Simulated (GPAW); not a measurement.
Runs of GPAW 26.7.0 on GaF. The structure is tetragonal, space group P4/mmm (No. 123). Conventional cell: a = 2.888 Å, b = 2.888 Å, c = 3.916 Å, α = 90.00°, β = 90.00°, γ = 90.00°. Around Ga (site symmetry 4/mmm) lie 8 F at 2.83 Å and 4 Ga at 2.89 Å. F (site symmetry 4/mmm) has 8 Ga at 2.83 Å and 4 F at 2.89 Å as nearest neighbours. The cell was built by a generator and needn't be a form met in nature.

```tsv
task	level	potentials or basis	cell	k mesh	cutoff (eV)	smearing	response ecut	eta	response k mesh	domega0	omega2	gap on the mesh (eV)	pressure (GPa)	relaxed volume (Å³/atom)
optical spectrum	AM05	PAW data sets generated in the run's folder for this functional, pw	as given	7 × 7 × 6	600	fermi-dirac 0.001 eV	50 eV	0.1 eV	18 × 18 × 13	0.05 eV	10 eV	0.73	-	-
relaxation of cell and atoms	RPBE+D3(BJ)	the program's PAW data sets (release 1.2.1) made for this functional, pw	relaxed	9 × 9 × 7	800	fermi-dirac 0.05 eV	-	-	-	-	-	(b)	-0.1	13.45
relaxation of cell and atoms	RPBE	the program's PAW data sets (release 1.2.1) made for this functional, pw	relaxed	9 × 9 × 7	800	fermi-dirac 0.05 eV	-	-	-	-	-	(a)	0.0	16.30
optical spectrum	RPBE	the program's PAW data sets (release 1.2.1) made for this functional, pw	as given	7 × 7 × 6	600	fermi-dirac 0.001 eV	50 eV	0.1 eV	18 × 18 × 13	0.05 eV	10 eV	0.73	-	-
optical spectrum	LDA	the program's PAW data sets (release 1.2.1) made for this functional, pw	as given	7 × 7 × 6	600	fermi-dirac 0.001 eV	50 eV	0.1 eV	18 × 18 × 13	0.05 eV	10 eV	0.82	-	-
```

Alike in all rows: no spin polarisation.

Q: Estimate the missing entries.

A: (a) 1.45; (b) 0.68.

Caveats: an odd mesh through Γ misses points on the zone boundary, where band edges often lie; the long-wavelength limit can be off by a per cent or two (some runs); the data sets keep Ga 3d, Li 1s and Be 1s frozen, and some such compounds lay over 1.5 % in volume off other programs (some runs); the real-space grid changes only in steps as the cell moves (some runs); the volume moved by over 15 % at a fixed basis, so the end points are rough (some runs).

A k mesh can miss the band edges, and the runs leave out spin-orbit coupling on Ga.

Not every run made on this cell is shown here.

Time and hardware: 5 timed runs behind this (inputs of 2 atoms) took 2.7 to 4 min of wall time each (median 3.8 min), on one thread of Arm Neoverse V1. Of these: RPBE+D3(BJ) cell relaxation, 2.7 min; RPBE cell relaxation, 3.3 min. This isn't a like-for-like benchmark. The hosts were shared with other jobs, which can slow a run.
